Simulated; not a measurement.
Theory: DFT PBE, scalar-relativistic, plane waves, PAW. All cells share a 420 eV cutoff and Γ-centred k meshes spaced about 0.3 Å⁻¹ or finer (0.25 for metals, 2π included). No spin polarisation.

Structures of Al5P2, relaxed with PBE:

A.

Space group C2 (No. 5). a = 5.249 Å, b = 5.251 Å, c = 10.278 Å, α = 90.00°, β = 104.21°, γ = 90.00°
```tsv
atom	site	symmetry	x	y	z
Al	4c	1	0.2830	0.7988	0.0649
Al	4c	1	0.6447	0.3022	0.7967
Al	2b	2	0.5000	0.8031	0.5000
P	4c	1	0.8214	0.0520	0.6465
```

B.

Space group P-4m2 (No. 115). a = 3.810 Å, b = 3.810 Å, c = 9.968 Å, α = 90.00°, β = 90.00°, γ = 90.00°
```csv
atom,site,symmetry,x,y,z
Al,1a,-4m2,0.0000,0.0000,0.0000
Al,2f,2mm.,0.5000,0.5000,0.7138
Al,2g,2mm.,0.5000,0.0000,0.5165
P,2g,2mm.,0.5000,0.0000,0.1421
```

C.

Space group I-4m2 (No. 119). a = 3.902 Å, b = 3.902 Å, c = 18.997 Å, α = 90.00°, β = 90.00°, γ = 90.00°
```
atom  site  symmetry       x       y       z
  Al    2a      -4m2  0.0000  0.0000  0.0000
  Al    4e      2mm. 0.0000  0.0000  0.3520
  Al    2d      -4m2  0.5000  0.0000  0.2500
  Al    2c      -4m2  0.0000  0.5000  0.2500
   P    4f      2mm. 0.0000  0.5000  0.4274
```

With PBE the energies per atom relative to A are: B −29 meV, C −16 meV.

Problem. What do the differences become with r2SCAN (500 eV) at these PBE geometries?

Solution. The order stays B < C < A.

| cell | group | coarse PBE screen (meV/atom, to 10) | PBE, fine mesh (meV/atom) | r2SCAN at the PBE cell (meV/atom) | r2SCAN pressure (GPa) | gap PBE (eV) | gap r2SCAN (eV) |
| --- | --- | --- | --- | --- | --- | --- | --- |
| A | C2 | 0 | 0 | 0 | -1.3 | 0.00 | 0.00 |
| B | P-4m2 | -90 | -29 | -54 | -1.2 | 0.00 | 0.00 |
| C | I-4m2 | -90 | -16 | -41 | -1.2 | 0.00 | 0.00 |

Energies count from A, gaps are read on the mesh, and pressure is positive in compression.

For metals, differences of a few meV/atom aren't resolved. In C2, P-4m2, I-4m2 an odd number of electrons in the primitive cell allows no gap without spin; a larger cell or a magnetic state could open one. B has imaginary phonons (to 106i cm⁻¹), so it is a saddle point at this level. A kick in its own cell came back all the same. With atoms moved at random, A (by 29 meV/atom) fell into a lower structure and C came back.

Wall times, where recorded: r2SCAN single point (3 runs, 7 atoms), 13 to 36 s each on one thread; PBE cell relaxation (3 runs, 7 atoms), 22 to 86 s each on one thread; PBE phonon run, 2.2 min on 3 threads. They ran on Intel Xeon 6975P-C (Granite Rapids). Launch command of the longest: `dft run input.yaml --threads 3 --pin off --max-ram 7680MiB --backend cpu --events-out ev --progress --plain --runs-dir out`. Each time covers all that its run computed. The hosts were shared, so the times are rough. The program was a development build.
